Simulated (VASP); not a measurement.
From VASP inputs to the unnamed code: YN (strained rocksalt)

INCAR

```
LASPH = .TRUE.
ISMEAR = 0
ALGO = Normal
LWAVE = .FALSE.
ISIF = 2
IBRION = -1
NSW = 0
NELM = 120
LCHARG = .FALSE.
PREC = Accurate
EDIFF = 1E-7
METAGGA = R2SCAN
ENCUT = 520
NBANDS = 15
LREAL = .FALSE.
SIGMA = 0.01
```

KPOINTS

```
KPOINTS created by Atomic Simulation Environment
0
Gamma
10 10 10
0 0 0
```

KPOINTS_OPT

```
special points
7
Reciprocal
0.0000000000 0.0000000000 0.0000000000 1
0.5000000000 0.0000000000 0.5000000000 1
0.6250000000 0.2500000000 0.6250000000 1
0.3750000000 0.3750000000 0.7500000000 1
0.5000000000 0.5000000000 0.5000000000 1
0.5000000000 0.2500000000 0.7500000000 1
0.0000000000 0.5000000000 0.5000000000 1
```

POSCAR

```
Y  N
 1.0000000000000000
    -0.0480941022000000    2.4489150032999998    2.4489150032999998
     2.4489150032999998   -0.0480941022000000    2.4489150032999998
     2.4489150032999998    2.4489150032999998   -0.0480941022000000
 Y   N
   1   1
Cartesian
  0.0000000000000000  0.0000000000000000  0.0000000000000000
  2.4248679521999996  2.4248679521999996  2.4248679521999996
```

VASP ran with the recommended PBE PAW datasets (16 valence electrons in the cell).

Write an unnamed-code input for this cell and level of theory.



```yaml
crystal:
  lattice:
    - [-0.0480941022, 2.4489150033, 2.4489150033]
    - [2.4489150033, -0.0480941022, 2.4489150033]
    - [2.4489150033, 2.4489150033, -0.0480941022]
  atoms:
    - { symbol: "Y", position: [0.0, 0.0, 0.0] }
    - { symbol: "N", position: [0.5, 0.5, 0.5] }
kpoints:
  mp_grid: { grid: [10, 10, 10] }
  band_path:
    path:
      - [0.0, 0.0, 0.0]
      - [0.5, 0.0, 0.5]
      - [0.625, 0.25, 0.625]
      - [0.375, 0.375, 0.75]
      - [0.5, 0.5, 0.5]
      - [0.5, 0.25, 0.75]
      - [0.0, 0.5, 0.5]
    npoints: 1
hamiltonian:
  xc: r2scan
scf:
  occupations: { method: fixed }
  n_extra_bands: 4
output:
  forces: true
  stress: true
  eigenvalues: true
  write_density: true
  write_potential: true
  elf: true
  volumetric_format: npy
```

Other inputs would serve too.

```csv
,VASP,unnamed code
gap between bands v and c,0.55 eV,0.54 eV
least direct gap,1.01 eV,0.99 eV
pressure,-4.8 GPa,-4.9 GPa
```

The two codes use different PAW datasets and cutoffs. VASP's cell holds 16 valence electrons and the unnamed code's 16. The unnamed code's stress includes a Pulay correction; VASP's doesn't.

The r2SCAN single point behind this (2 atoms in its input) took 3 min on one MPI rank of Intel Xeon Platinum 8488C. The command was `mpirun -np 1 vasp_std`. The host was shared, so the time is rough.
